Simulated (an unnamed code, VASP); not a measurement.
## TiSe: VASP beside the unnamed code

File INCAR:

```
ALGO = Fast
EDIFF = 1E-6
ENCUT = 520
GGA = PE
ISIF = 2
ISMEAR = 0
ISPIN = 2
LASPH = T
LCHARG = F
LDAU = T
LDAUJ = 0 0
LDAUL = 2 -1
LDAUPRINT = 1
LDAUTYPE = 2
LDAUU = 3 0
LMAXMIX = 4
LORBIT = 11
LREAL = F
LWAVE = F
MAGMOM = -1.09 0
NELM = 80
PREC = Accurate
SIGMA = 0.05
```

KPOINTS

```
k-points
0
Gamma
  5 5 5
```

Contents of POSCAR:

```
TiSe
1.0
    0.0000000000      3.1030036500      3.1030036500
    3.1030036500      0.0000000000      3.1030036500
    3.1030036500      3.1030036500      0.0000000000
Ti Se
1 1
Direct
    0.0000000000      0.0000000000      0.0000000000
    0.2500000000      0.2500000000      0.2500000000
```

The input input.yaml:

```yaml
crystal:
  lattice:
    - [0.0, 3.10300365, 3.10300365]
    - [3.10300365, 0.0, 3.10300365]
    - [3.10300365, 3.10300365, 0.0]
  atoms:
    - { symbol: Ti, position: [0.0, 0.0, 0.0], spin: -1.09 }
    - { symbol: Se, position: [0.25, 0.25, 0.25] }
hamiltonian:
  xc: pbe
  pseudopotentials: { kind: paw }
  hubbard: { sites: [{ species: Ti, l: d, u_eff: 3.0 }] }
magnetization:
  spin_polarized: true
kpoints:
  mp_grid: { grid: [5, 5, 5] }
scf:
  occupations: { method: gaussian, width: 0.05 }
output:
  forces: true
  stress: true
  eigenvalues: true
```

The cell comes from a database or a generator and needn't be the stable form of this composition.

Alike in both runs: task single point; functional PBE; k mesh 5 × 5 × 5; occupations gaussian, width 0.05 eV; collinear spin, random start; Hubbard terms Ti d U = 3 eV.

```csv
,VASP,unnamed code
version,VASP 6.6.1,unnamed code
potentials or method,"VASP PAW PBE potentials, release 64 (Ti_sv, Se)",unnamed-code PAW
plane-wave cutoff (eV),520,420
valence electrons in the cell,18,28
```

```tsv
	VASP	unnamed code	unnamed code less VASP
gap on the k mesh at the Fermi level (eV)	0.87	1.50	+0.629
least direct gap on the mesh (eV)	0.92	1.79	+0.869
pressure (GPa)	-1.0	-0.5	+0.52
net moment per atom (μB)	1.00	1.00	0.000
size of the moment on the site where the two differ most (μB)	1.69	1.64	-0.049
```

Site moments also hang on the region over which each program counts them. The programs project onto different local orbitals, so the same U acts differently. The two sets of potentials don't hold the same shells in valence.

Caveats: an odd mesh through Γ misses points on the zone boundary, where band edges often lie (VASP); the magnetic or orbital state may not be the lowest (unnamed code); odd divisions of the mesh miss points on the zone boundary, where band edges often lie, so the gap on the mesh can be too wide (unnamed code). The state reached can hang on the start; a lower one may exist.

Run times:

- unnamed code: 11 s of wall time on 2 threads of an Arm Neoverse V1, started by `dft run input.yaml --threads 2 --pin off --max-ram 5632MiB --backend cpu --events-out ev --progress --plain --runs-dir out`.

Each time is that of a single run on a shared host, so it is rough. A time includes anything else that the run computed. The unnamed code was a development build. These times show the scale of the cost.
